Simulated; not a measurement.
**Equation of state of rhodium, diamond**

Level of theory: DFT, BLYP, plane waves (420 eV) with PAW, scalar-relativistic. (PAW data from PBE, frozen cores regenerated.)

The cell is scaled uniformly from the relaxed one, with fractional coordinates and shape fixed. Energies are extrapolated to zero smearing, pressures are those at the given smearing. Magnetic state: spin not included.

| V (Å³/atom) | E − E₀ (meV/atom) | P (GPa) |
| --- | --- | --- |
| 19.481 | 132.0 | 19.10 |
| 20.366 | 51.6 | 11.09 |
| 21.252 | 10.6 | 4.84 |
| 22.137 | 0.1 | -0.02 |
| 23.023 | 13.4 | -3.81 |
| 23.908 | 45.1 | -6.75 |
| 24.794 | 91.1 | -9.02 |

Fit a third-order Birch-Murnaghan equation.

V₀ = 22.05 Å³/atom, B₀ = 109 GPa, B₀′ = 5.3.

Timing: 7 timed runs behind this (BLYP equation of state; inputs of 2 atoms) needed 1.2 to 2.4 s of wall time each (median 1.3 s), on 2 threads of Arm Neoverse V1. The hosts were shared, and the program was a development build.
